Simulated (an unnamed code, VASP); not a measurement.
## Si3S: VASP beside the unnamed code

```
Si S
1.0
     0.00000    3.09643    3.09643
     3.09643    0.00000    3.09643
     3.09643    3.09643    0.00000
Si S
3 1
Direct
  0.50000 0.50000 0.50000
  0.25000 0.25000 0.25000
  0.75000 0.75000 0.75000
  0.00000 0.00000 0.00000
```

Alike in both runs: functional r2SCAN; k mesh 6 × 6 × 6; occupations gaussian, width 0.1 eV; no spin polarisation.

The unnamed code relaxed the structure, and its values are those at the end. VASP's run is a single point on that final structure, the one shown.

|  | VASP | unnamed code |
| --- | --- | --- |
| version | VASP 6.6.1 | unnamed code |
| potentials or method | VASP PAW PBE potentials, release 64 (Si, S) | scalar-relativistic, plane waves, PAW |
| plane-wave cutoff (eV) | 520 | 500 |
| valence electrons in the cell | 18 | 18 |

```csv
,VASP,unnamed code,unnamed code less VASP
gap on the k mesh at the Fermi level (eV),none,none,-
pressure (GPa),0.0,0.0,+0.03
```

A gap of «none» marks a metal or a gap that the smearing closes. The functional is the same, so the differences come from potentials, cutoffs and numerics.

Caveats: the PAW data sets were made with another functional, which shifts forces and pressure a little (VASP).
